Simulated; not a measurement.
# LiRhC: convergence with smearing width

The system is LiRhC.

```
CELL_PARAMETERS angstrom
2.99010 0.00000 0.00000
-1.49505 2.58951 0.00000
0.00000 0.00000 5.21156
ATOMIC_POSITIONS crystal
Li 0.00000 0.00000 0.98177
Rh 0.66667 0.33333 0.25071
C 0.33333 0.66667 0.76752
```

The cell was built by a generator and needn't be a form met in nature.

- Program: an electronic-structure code
- Task: convergence study
- Functional: PBE
- Potentials or basis: PseudoDojo standard (PBE files)
- Cutoff: 1197 eV
- Density cutoff: 4789 eV
- k mesh: 9 × 9 × 5
- Occupations: gaussian, width 0.3 eV
- Spin: spin-orbit coupling, no magnetisation

These are the settings of the first run; the series varies smearing width, with any setting tied to it.

Hardware: 2 threads of Arm Neoverse V2, with other jobs on the host.

Problem. The values tried are 0.3 eV, 0.2 eV, 0.15 eV, 0.1 eV, 0.05 eV, 0.025 eV, 0.01 eV, 0.005 eV, loosest first. From which on does the largest force stay within 0.005 eV/Å of the tightest run that finished?

Solution. From 0.025 eV on.

| smearing width | energy less the tightest run, at zero smearing (meV/atom) | pressure (GPa) | largest force (eV/Å) | SCF cycles | CPU time (s) | peak memory (GiB) |
| --- | --- | --- | --- | --- | --- | --- |
| 0.3 eV | -3.18 | -6.27 | 2.390 | 11 | 44 | 0.74 |
| 0.2 eV | -2.22 | -6.41 | 2.376 | 11 | 45 | 0.75 |
| 0.15 eV | -1.50 | -6.45 | 2.369 | 11 | 46 | 0.75 |
| 0.1 eV | -0.68 | -6.47 | 2.362 | 11 | 46 | 0.74 |
| 0.05 eV | -0.15 | -6.48 | 2.353 | 11 | 46 | 0.74 |
| 0.025 eV | -0.02 | -6.49 | 2.349 | 10 | 46 | 0.75 |
| 0.01 eV | 0.00 | -6.50 | 2.348 | 12 | 48 | 0.75 |
| 0.005 eV | 0.00 | -6.50 | 2.347 | 12 | 50 | 0.74 |

Against the tightest run, the energy stays within 1 meV/atom from 0.1 eV on; the pressure stays within 0.1 GPa from 0.2 eV on. Narrower smearing needs a denser k mesh, so at a fixed mesh the narrowest width isn't the most accurate. The tightest run that finished is the yardstick and may itself not be fully converged.

Caveat, for the tightest run too: forces of over 1 eV/Å show positions far from the minimum, so gaps and moduli don't describe the material at rest.
